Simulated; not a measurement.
Method: DFT PBE, scalar-relativistic, plane waves, PAW. Cutoff 420 eV, Γ-centred meshes of about 0.25 Å⁻¹ or finer for metals and 0.3 Å⁻¹ for insulators (2π included), Gaussian smearing. No spin polarisation.

Relaxed structures of ZnCdSe4S2, with energies over the first row. Coordination counts S or Se atoms around Cd and Zn (for each partner element, those within 1.25 times its shortest distance or 1.15 times the sum of covalent radii, where it is the nearest in units of that sum or under 1.3; a plus sign parts groups by distance over the sum of covalent radii).

```tsv
#	form	sites	V (Å³/atom)	coordination	ΔE (meV/atom)
1	Pm	Zn 1a; Cd 1b; Se 1a, 1a, 1b, 1b; S 1a, 1b	27.4	Zn 3, Cd 5	0
2	P-4m2	Zn 1a; Cd 1b; Se 2g, 2f; S 2e	30.5	Zn 4, Cd 4	18
3	P-4	Zn 1a; Cd 1c; Se 4h; S 2g	29.4	Zn 4, Cd 4	38
4	P-4m2	Zn 1a; Cd 1b; Se 2e, 2f; S 2g	30.4	Zn 4, Cd 4	39
5	P3m1	Zn 1b; Cd 1a; Se 1c, 1a, 1b, 1c; S 1b, 1a	23.5	Zn 4, Cd 4	73
```

A further structure, relaxed alike:

```
Zn Cd Se S
1.0
     3.73320   -5.13123    0.00000
     3.73320    5.13123    0.00000
     0.00000    0.00000    5.19870
Zn Cd Se S
1 1 4 2
Direct
  0.00000 0.00000 0.50000
  0.50000 0.50000 0.50000
  0.76234 0.23766 0.50000
  0.23766 0.76234 0.50000
  0.24441 0.75558 0.00000
  0.75558 0.24441 0.00000
  0.50000 0.50000 0.00000
  0.00000 0.00000 0.00000
```

**Question.** Place it among the others.

**Answer.** It is the highest, 204 meV/atom above row 1, with space group Cmmm (No. 65) and 24.9 Å³/atom. Counting S or Se atoms around Cd and Zn, this cell has Zn 2+2, Cd 4 and row 1 has Zn 3, Cd 5. This cell holds Se–Se chains (shortest 2.60 Å); row 1 holds Se–Se pairs (shortest 2.21 Å). Zn is surrounded by 2 Se at 2.44 Å and 2 S at 2.60 Å; Cd has 2 S at 2.60 Å and 2 Se at 2.69 Å; Se on its first site has 1 Zn at 2.44 Å, 2 Se at 2.60 Å and 1 Cd at 2.69 Å; S on its first site is surrounded by 2 Cd at 2.60 Å and 2 Se at 2.62 Å; 2 more sites not described.

For metals, differences of a few meV/atom aren't resolved. Weakly bound directions are ill-defined at this level, which has no dispersion term (Pm, P-4m2 at 30.5 Å³/atom, P-4, P-4m2 at 30.4 Å³/atom, P3m1 and others), and this can change margins and order among such cells. With atoms moved at random, row 3 came back. Row 1, row 2, row 4, row 5 and the further cell had no clear such test and can be saddle points.

Cost: 6 of the runs behind this (PBE cell relaxation; inputs of 8 atoms) took 1.7 to 27 min of wall time each (median 15 min), on 1 to 4 threads of Arm Neoverse N1. Launch command of the longest: `dft run input.yaml --threads 1 --pin off --max-ram 2560MiB --backend cpu --events-out ev --progress --plain --runs-dir out`. The hosts were shared, and the program was a development build.
